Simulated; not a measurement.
All numbers below come from an electronic-structure code, DFT PBE, scalar-relativistic, plane waves, PAW. Settings: cutoff 420 eV, Γ-centred meshes spaced at most about 0.3 Å⁻¹, and about 0.25 Å⁻¹ or finer for metals (2π included), Gaussian smearing. No spin polarisation.

All energies are static (0 K, no zero-point motion).

Task: Order these relaxed structures of SiGe2 by energy, lowest first, with the energy over the lowest of them.
A. Space group Fd-3m (No. 227), cubic, a = 7.739 Å. Around Si lie 12 Ge at 3.21 Å and 4 Si at 3.35 Å; Ge is surrounded by 6 Ge at 2.74 Å and 6 Si at 3.21 Å.
B. Space group P6/mmm (No. 191), hexagonal, a = 2.811 Å, c = 7.868 Å. Si is surrounded by 2 Ge at 2.58 Å and 6 Si at 2.81 Å; Ge is surrounded by 1 Si at 2.58 Å and 7 Ge at 2.71–2.81 Å.
C. Space group P6/mmm (No. 191), hexagonal, a = 4.809 Å, c = 2.711 Å. Si is surrounded by 2 Si at 2.71 Å and 12 Ge at 3.09 Å; Ge is surrounded by 5 Ge at 2.71–2.78 Å and 6 Si at 3.09 Å.

Result: B (0 meV/atom), C (165 meV/atom), A (356 meV/atom). Forms: B P6/mmm; C P6/mmm; A cubic Laves (C15) type, Fd-3m. Counting Ge atoms around Si (those within 1.25 times the shortest such distance or 1.15 times the sum of covalent radii, 1.27 where that leaves under three; the shortest distance is added where it exceeds 1.18 times the sum of covalent radii): B has Si 2; C has Si 12 from 3.1 Å; A has Si 12 from 3.2 Å. All come from invented guesses. The lowest form computed isn't among them: it has Si and Ge ordered on diamond sites, space group Imma (No. 74), 22.6 Å³/atom and lies 0.30 eV/atom below the best shown. Even the lowest of the cells shown lies +0.31 eV/atom against the elements.

Cells relaxed within their symmetry can be saddle points. Some structure types and database cells were kept out of the candidates from the start, so a known form may be missing.
